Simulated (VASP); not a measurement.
Runs of VASP 6.6.1 on AlCl. It takes space group Fm-3m (No. 225, cubic). Conventional cell: a = 5.697 Å, b = 5.697 Å, c = 5.697 Å, α = 90.00°, β = 90.00°, γ = 90.00°. Al (site symmetry m-3m) has 6 Cl at 2.85 Å as nearest neighbours. Cl (site symmetry m-3m) has 6 Al at 2.85 Å as nearest neighbours. The cell was built by a generator and needn't be a form met in nature.

```csv
level,gap on the mesh (eV),pressure (GPa),relaxed volume (Å³/atom)
RPBE,1.04,0.0,30.27
SCAN,0.54,0.0,27.47
r2SCAN,0.72,0.0,28.22
optB88-vdW,0.74,0.0,28.31
PBEsol,0.02,0.0,26.00
revPBE,0.91,0.0,29.61
rev-vdW-DF2,0.54,0.0,(b)
vdW-DF-cx,0.32,0.0,(a)
```

Alike in all rows: task relaxation of cell and atoms; potentials or basis VASP PAW PBE potentials, release 64 (Al, Cl); no spin polarisation; cell relaxed; k mesh 8 × 8 × 8; cutoff (eV) 600; smearing fermi-dirac 0.05 eV.

Estimate the missing entries.

(a) 26.99; (b) 27.79.

Caveats: the PAW data sets were made with another functional, which shifts forces and pressure a little; the volume moved by over 15 % at a fixed basis, so the end points are rough (some runs).

A k mesh can miss the band edges.

Runs at the PBE level aren't shown here.

Cost: 8 timed runs behind this (inputs of 2 atoms) took 12 s to 1.7 min of wall time each (median 69 s), on one MPI rank of Intel Xeon 6975P-C (Granite Rapids). For example: revPBE cell relaxation, 12 s; RPBE cell relaxation, 18 s; vdW-DF-cx cell relaxation, 90 s; optB88-vdW cell relaxation, 1.7 min. This isn't a like-for-like benchmark. The hosts were shared with other jobs.
